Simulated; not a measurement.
Theory: DFT PBE, scalar-relativistic, plane waves, PAW. All cells share a 420 eV cutoff and Γ-centred k meshes spaced about 0.3 Å⁻¹ or finer (0.25 for metals, 2π included). No spin polarisation.

Structures of BeCd₂S₃, relaxed with PBE:

A.

```
Be Cd S
1.0
     3.38104   -5.96569    0.00000
     3.38104    5.96569    0.00000
    -2.05158    0.00000    6.35742
Be Cd S
2 4 6
Direct
  0.07192 0.92066 0.49370
  0.92066 0.07192 0.99370
  0.40939 0.58100 0.49835
  0.76345 0.24304 0.49944
  0.58100 0.40939 0.99835
  0.24304 0.76345 0.99944
  0.75304 0.58245 0.39674
  0.03873 0.16058 0.33874
  0.33730 0.88843 0.39804
  0.58245 0.75304 0.89674
  0.16058 0.03873 0.83874
  0.88843 0.33730 0.89804
```

B.

```
Be Cd S
1.0
     5.90631   -3.41622    0.00000
     5.90631    3.41622    0.00000
     0.00000    0.00000    6.35261
Be Cd S
2 4 6
Direct
  0.15282 0.84718 0.50152
  0.84718 0.15282 0.00153
  0.83261 0.48539 0.50449
  0.16739 0.51461 0.00449
  0.51461 0.16739 0.50449
  0.48539 0.83261 0.00449
  0.45634 0.83547 0.40644
  0.16453 0.54366 0.40644
  0.87811 0.12189 0.34212
  0.83547 0.45634 0.90644
  0.54366 0.16453 0.90644
  0.12189 0.87811 0.84211
```

C.

```
Be Cd S
1.0
    -1.93435    5.88109    2.83584
     1.93435   -5.88109    2.83584
     1.93435    5.88109   -2.83584
Be Cd S
1 2 3
Cartesian
  0.0000 0.0000 5.6154
  1.9343 1.8754 2.7960
  1.9343 -1.8754 2.7960
  1.9343 0.0000 1.0665
  1.9343 4.1391 1.6048
  0.0000 1.7420 4.4407
```

With PBE the energies per atom relative to A are: B −16 meV, C +13 meV.

Problem. Does r2SCAN, as single points on these cells at 500 eV, keep the order?

Solution. The order stays B < A < C.

```csv
cell,group,"coarse PBE screen (meV/atom, to 10)","PBE, fine mesh (meV/atom)",r2SCAN at the PBE cell (meV/atom),r2SCAN pressure (GPa),gap PBE (eV),gap r2SCAN (eV)
A,Cc,0,0,0,-1.3,1.82,2.29
B,Cmc2_1,-20,-16,-17,-1.2,1.97,2.45
C,Imm2,0,13,14,-1.2,1.67,2.14
```

Energies count from A, gaps are read on the mesh, and pressure is positive in compression.

Kohn–Sham gaps at this level usually fall short of measured ones. With atoms moved at random, A, B and C came back.

Wall-clock times, where recorded: r2SCAN single point (3 runs, 6 to 12 atoms), 51 s to 1.8 min each on one thread; PBE cell relaxation (3 runs, 6 to 12 atoms), 2.5 to 5.8 min each on one thread; PBE phonon run, 16 min on 3 threads. They ran on Intel Xeon at 2.7 GHz. Launch command of the longest: `dft run input.yaml --threads 3 --pin off --max-ram 7680MiB --backend cpu --events-out ev --progress --plain --runs-dir out`. This isn't a like-for-like benchmark. The hosts were shared, and the program was a development build.
